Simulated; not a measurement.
Computed with an electronic-structure code, DFT PBE, scalar-relativistic, plane waves, PAW. Settings: cutoff 420 eV, Γ-centred meshes spaced at most about 0.3 Å⁻¹, and about 0.25 Å⁻¹ or finer for metals (2π included), Gaussian smearing. No spin polarisation.

All energies are static (0 K, no zero-point motion).

Question: Order these relaxed structures of Al2Cl by energy, lowest first, with the energy over the lowest of them.
A.

```
Al Cl
1.0
     3.51933    0.00000    0.00000
     0.00000    3.51933    0.00000
     0.00000    0.00000   10.49579
Al Cl
4 2
Direct
  0.00000 0.50000 0.19641
  0.00000 0.50000 0.69641
  0.50000 0.00000 0.30359
  0.50000 0.00000 0.80359
  0.00000 0.00000 0.00000
  0.50000 0.50000 0.50000
```

B.

```
Al Cl
1.0
     6.11155    0.00000    0.00000
     0.00000    6.11155    0.00000
     0.00000    0.00000    6.11155
Al Cl
4 2
Direct
  0.25000 0.25000 0.25000
  0.75000 0.75000 0.25000
  0.75000 0.25000 0.75000
  0.25000 0.75000 0.75000
  0.00000 0.00000 0.00000
  0.50000 0.50000 0.50000
```

C.

```
Al Cl
1.0
     6.49881    0.00000    0.00000
    -3.24940    5.62813    0.00000
     0.00000    0.00000    5.57269
Al Cl
6 3
Cartesian
  -1.7330 4.7526 4.6439
  1.5164 0.8755 0.9288
  0.0000 1.7510 2.7863
  4.9824 0.8755 4.6439
  1.7330 4.7526 0.9288
  3.2494 3.8771 2.7863
  1.6247 2.8141 4.6439
  -1.6247 2.8141 0.9288
  3.2494 0.0000 2.7863
```

Answer: A (0 meV/atom), C (143 meV/atom), B (775 meV/atom). Forms: A P4_2/nmc; C P6_222; B cuprite type, Pn-3m. Counting Cl atoms around Al (those within 1.25 times the shortest such distance or 1.15 times the sum of covalent radii; the shortest distance is added where it is long for a bond): A has Al 2 from 2.7 Å; C has Al 2 from 2.7 Å; B has Al 2 from 2.6 Å. All come from invented guesses. The lowest form computed isn't among them: it has space group P4/nmm (No. 129), 20.1 Å³/atom and lies 125 meV/atom below the best shown.

In P6_222 an odd number of electrons in the primitive cell allows no gap without spin; a larger cell or a magnetic state could open one. Cells relaxed within their symmetry can be saddle points. Some candidate types were left out of the draw beforehand, so a known form may be missing.
